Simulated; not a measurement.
## Structures of K₃C: which is lowest?

Plane-wave DFT with scalar-relativistic PAW potentials, cutoff 420 eV, Γ-centred meshes chosen by cell and gap, Gaussian smearing with energies taken to zero width. Every cell was relaxed (cell and atoms) in a run of its own, within the symmetry of its start. Functional: PBE.

Relaxed structures (starts from databases or built by putting these elements on another compound's sites):
A. Pm-3n, 8 atoms in the computed cell, a = 6.385 Å; sites (symmetry × multiplicity) K -4m.2 × 6, C m-3. × 2; start: built
B. Fm-3m, 4 atoms in the computed cell, a = 7.946 Å; sites (symmetry × multiplicity) K -43m × 8 + m-3m × 4, C m-3m × 4; start: built

Rank them by energy. Could pressure change the order?

```csv
structure,group,E − E(lowest) (meV/atom),V (Å³/atom),gap on mesh (eV)
B,Fm-3m,0.0,31.36,0.00
A,Pm-3n,5.5,32.54,0.00
```

B is lowest, 5 meV/atom under A. The lowest is also the densest of these, so pressure wouldn't bring one of the others in at first order. Other structures may lie lower than all of these, and vibrations aren't counted.

Magnetic cells started from one order each; another order can shift an energy by tens of meV per atom.

Of two timed runs behind this (PBE cell relaxation; inputs of 4 to 8 atoms), the shorter needed 40 s of wall time and the longer 81 s, on one thread of Intel Xeon Platinum 8259CL (Skylake/Cascade Lake). The hosts were shared with other jobs. The program was a development build.
